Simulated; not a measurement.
A relaxed cell of Zr₃TiN₄ is given with its symmetry left out. The cell was found from a structure generator's guess, not taken from experiment.

These are results of DFT PBE, scalar-relativistic, plane waves, PAW, not measurements. Cutoff 420 eV, Γ-centred mesh, Gaussian smearing, no spin polarisation.

```
Zr Ti N
1.0
     4.52728    0.00000    0.00000
     0.00000    4.52728    0.00000
     0.00000    0.00000    4.52728
Zr Ti N
3 1 4
Cartesian
  0.0000 0.0000 2.2636
  2.2636 0.0000 0.0000
  0.0000 2.2636 0.0000
  2.2636 2.2636 2.2636
  2.2636 2.2636 0.0000
  0.0000 2.2636 2.2636
  2.2636 0.0000 2.2636
  0.0000 0.0000 0.0000
```

Formation energies are uncorrected and refer to the elements' standard structures at the same level (N₂ as a molecule).

Problem. What space group does it have?

Solution. Pm-3m (No. 221), with Zr and Ti ordered on rock salt sites. Conventional cell: a = 4.527 Å. Zr is surrounded by 6 N at 2.26 Å, 4 Ti at 3.20 Å and 8 Zr at 3.20 Å; Ti has 6 N at 2.26 Å and 12 Zr at 3.20 Å; around N on a site of symmetry 4/mmm lie 2 Ti at 2.26 Å and 4 Zr at 2.26 Å; N on a site of symmetry m-3m has 6 Zr at 2.26 Å.

Problem. What is its formation energy per atom?

Solution. −1.68 eV/atom. It lies below the elements, which doesn't yet make it stable against other compounds or structures.

Problem. Is it a metal?

Solution. Yes, bands cross the Fermi level on the 8×8×8 mesh.

The last run used an 8×8×8 mesh for its 8-atom cell and Gaussian smearing of 0.10 eV. Symmetry constrained the relaxation, so the result can be a saddle point.

Wall times with 8 atoms in the input, where recorded: PBE single point, 8.2 s; PBE cell relaxation (2 runs), 20 to 28 s each. They ran on one thread of Intel Xeon Gold 6455B (Sapphire Rapids). Launch command: `dft run input.yaml --threads 1 --pin off --max-ram 2560MiB --backend cpu --events-out ev --progress --plain --runs-dir out`. The times give a sense of scale, and aren't a controlled comparison. The hosts were shared, and the program was a development build.
